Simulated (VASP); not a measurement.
# SnTe: convergence, band structure

SnTe, F-43m (no. 216), 2 atoms in the cell. SCAN; PAW potentials Te, Sn_d (PBE set). VASP 6.6.1.

Wanted: band energies at the path's corners within 0.02 eV; gap on the path within 0.01 eV.

What the run is for: bands; Route: KPOINTS_OPT.

Caution: the series after EDIFF ran at its loose choice, so their scatter is partly unfinished convergence.

Band energies at the path's corners: the two highest filled and two next bands alone, counted from the valence top.

POSCAR:
```
SnTe
1.0
    0.0000000000      3.6111460000      3.6111460000
    3.6111460000      0.0000000000      3.6111460000
    3.6111460000      3.6111460000      0.0000000000
Te Sn
1 1
Direct
    0.2500000000      0.2500000000      0.2500000000
    0.0000000000      0.0000000000      0.0000000000
```

The series start from Plane-wave cutoff (eV): 280; k-point mesh: 4 × 4 × 4; k points a path segment: 12; Electronic threshold (eV): 1e-6; Precision mode (PREC): Accurate; Aspherical gradient terms in the spheres (LASPH): yes. Each series keeps the choices made before it, and each single choice may use up half of a tolerance.

## Plane-wave cutoff (eV)

| Plane-wave cutoff (eV) | Band energies at the path's corners, largest deviation (eV) | Gap on the path (eV) | Time (s) |
|---|---|---|---|
| 190 | 0.034 | 0.100 | 54 |
| 240 | 0.009 | 0.083 | 114 |
| 280 | 0.008 | 0.083 | 110 |
| 310 | 0.006 | 0.086 | 150 |
| 380 | 0.009 | 0.083 | 116 |
| 480 (reference) | 0.000 | 0.090 | 190 |

Chosen: 480; the next looser run is off by more than half of the tolerance, so convergence isn't shown beyond this value.

## k-point mesh

| k-point mesh | Band energies at the path's corners, largest deviation (eV) | Gap on the path (eV) |
|---|---|---|
| 2 × 2 × 2 | 0.014 | 0.095 |
| 3 × 3 × 3 | 0.027 | 0.114 |
| 4 × 4 × 4 | 0.003 | 0.090 |
| 6 × 6 × 6 | 0.001 | 0.087 |
| 7 × 7 × 7 | 0.001 | 0.087 |
| 8 × 8 × 8 (reference) | 0.000 | 0.087 |

Chosen: 4 × 4 × 4, the loosest value from which every tighter one stays within half of the tolerance.

## k points a path segment

| k points a path segment | Band energies at the path's corners, largest deviation (eV) | Gap on the path (eV) |
|---|---|---|
| 5 | 0.000 | 0.090 |
| 8 | 0.000 | 0.090 |
| 12 | 0.000 | 0.090 |
| 20 | 0.000 | 0.090 |
| 32 (reference) | 0.000 | 0.090 |

Chosen: 5.

## Electronic threshold (eV)

| Electronic threshold (eV) | Band energies at the path's corners, largest deviation (eV) | Gap on the path (eV) |
|---|---|---|
| 0.001 | 0.008 | 0.090 |
| 0.0001 | 0.005 | 0.089 |
| 1e-5 | 0.002 | 0.088 |
| 1e-6 | 0.000 | 0.090 |
| 1e-7 (reference) | 0.000 | 0.090 |

Chosen: 0.001.

## Precision mode (PREC)

| Precision mode (PREC) | Band energies at the path's corners, largest deviation (eV) | Gap on the path (eV) |
|---|---|---|
| SingleN | 0.019 | 0.088 |
| Normal | 0.002 | 0.091 |
| Accurate (reference) | 0.000 | 0.090 |

Chosen: Normal.

## Aspherical gradient terms in the spheres (LASPH)

| Aspherical gradient terms in the spheres (LASPH) | Band energies at the path's corners, largest deviation (eV) | Gap on the path (eV) | Time (s) |
|---|---|---|---|
| yes | 0.000 | 0.091 | 49 |
| no | 0.020 | 0.076 | 41 |

Chosen: yes; no other choice that stays within half of the tolerance saves 30 % of the time.

## All choices together

| Input | Band energies at the path's corners, largest deviation (eV) | Gap on the path (eV) | Time (s) |
|---|---|---|---|
| the program's defaults (naive) | 0.008 | 0.092 | 31 |
| chosen settings | 0.006 | 0.091 | 49 |
| reference settings throughout | 0.000 | 0.087 | 556 |

The chosen settings stay within the tolerance of the reference run, but the reference itself isn't shown to be converged in: Plane-wave cutoff (eV).

## The input

INCAR:
```
ALGO     = Normal         # electronic algorithm
EDIFF    = 0.001          # SCF threshold, eV
EFERMI   = MIDGAP       
ENCUT    = 480            # plane-wave cutoff, eV
GGA_COMPAT= False        
ISMEAR   = 0              # smearing method
LASPH    = True           # aspherical terms in the spheres
LCHARG   = False          # write CHGCAR
LMIXTAU  = True         
LREAL    = False          # projectors in reciprocal space
LWAVE    = False          # write WAVECAR
METAGGA  = SCAN           # meta-GGA
NBANDS   = 22             # bands
NELM     = 120            # most SCF steps
PREC     = Normal         # precision mode
SIGMA    = 0.03           # smearing width, eV
```

KPOINTS:
```
Automatic mesh
0
Gamma
  4 4 4
  0 0 0
```

KPOINTS_OPT:
```
path GXWKGLUWLK,UX
5
line-mode
reciprocal
 0.0000000000  0.0000000000  0.0000000000  G
 0.5000000000  0.0000000000  0.5000000000  X

 0.5000000000  0.0000000000  0.5000000000  X
 0.5000000000  0.2500000000  0.7500000000  W

 0.5000000000  0.2500000000  0.7500000000  W
 0.3750000000  0.3750000000  0.7500000000  K

 0.3750000000  0.3750000000  0.7500000000  K
 0.0000000000  0.0000000000  0.0000000000  G

 0.0000000000  0.0000000000  0.0000000000  G
 0.5000000000  0.5000000000  0.5000000000  L

 0.5000000000  0.5000000000  0.5000000000  L
 0.6250000000  0.2500000000  0.6250000000  U

 0.6250000000  0.2500000000  0.6250000000  U
 0.5000000000  0.2500000000  0.7500000000  W

 0.5000000000  0.2500000000  0.7500000000  W
 0.5000000000  0.5000000000  0.5000000000  L

 0.5000000000  0.5000000000  0.5000000000  L
 0.3750000000  0.3750000000  0.7500000000  K

 0.6250000000  0.2500000000  0.6250000000  U
 0.5000000000  0.0000000000  0.5000000000  X
```

Commands:
```
cat potpaw_PBE.64/Te/POTCAR potpaw_PBE.64/Sn_d/POTCAR > POTCAR
mpirun -np 1 vasp_std > vasp.out
```

The naive input happens to agree within the tolerance here, in 31 s.

Limits: SCAN gaps are mostly well below measured ones; spin-orbit coupling is off, though it shifts bands of the heavy elements by a tenth of an eV or more; 5 points a segment give these numbers, but are too few to draw the bands.

The chosen input took VASP 6.6.1 49 s on 1 core (Intel Xeon 6975P-C (Granite Rapids)), a shared host.

## An input that fails: mixing far too strong

VASP's message: ERROR FEXCP: supplied Exchange-correletion table is too small, maximal index : 3994.

Changes against the starting input:
```
- NELM = 120
+ NELM = 98
+ IMIX = 1
+ AMIX = 2.0
+ BMIX = 0.0001
```
